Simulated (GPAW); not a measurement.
Runs of GPAW 26.7.0 on Si. It takes space group P6/mmm (No. 191, hexagonal). Conventional cell: a = 4.121 Å, b = 4.121 Å, c = 2.655 Å, α = 90.00°, β = 90.00°, γ = 120.00°. Si (site symmetry -6m2) has 5 Si at 2.38 to 2.65 Å as nearest neighbours. The cell was built by a generator and needn't be a form met in nature.

| task | level | potentials or basis | cell | band path | band points | optimizer | fmax | max steps | gap on the mesh (eV) | pressure (GPa) | relaxed volume (Å³/atom) |
| --- | --- | --- | --- | --- | --- | --- | --- | --- | --- | --- | --- |
| band structure | PBE | GPAW PAW data sets (gpaw-data 1.2.1), pw | as given | GMKGALHA,LM,KH | 100 | - | - | - | - | 0.3 | - |
| relaxation of cell and atoms | PBE | GPAW PAW data sets (gpaw-data 1.2.1), pw | relaxed | - | - | FIRE | 0.05 eV/Å | 40 | none | 0.2 | 19.55 |
| relaxation of cell and atoms | LDA | the program's PAW data sets (release 1.2.1) made for this functional, pw | relaxed | - | - | LBFGS | 0.01 eV/Å | 100 | none | 0.0 | (a) |
| band structure | LDA | the program's PAW data sets (release 1.2.1) made for this functional, pw | as given | GMKGALHA,LM,KH | 80 | - | - | - | - | (b) | - |
| relaxation of cell and atoms | PBEsol | PAW data sets generated in the run's folder for this functional, pw | relaxed | - | - | BFGS | 0.02 eV/Å | 100 | none | 0.0 | 19.14 |

Alike in all rows: no spin polarisation; k mesh 8 × 8 × 10; cutoff (eV) 600; smearing fermi-dirac 0.05 eV.

**Question.** Fill in the values left out.

**Answer.** (a) 18.84; (b) -3.0.

Caveats: the real-space grid changes only in steps as the cell moves (some runs).

A gap of «none» marks a metal or a gap under the smearing width.

Wall-clock times with 2 atoms in the input: LDA band structure, 22 s; PBE band structure, 30 s; PBE cell relaxation, 34 s; PBEsol cell relaxation, 39 s; LDA cell relaxation, 61 s. They ran on one thread of Intel Xeon 6975P-C (Granite Rapids). This isn't a like-for-like benchmark. The hosts were shared with other jobs, which can slow a run.
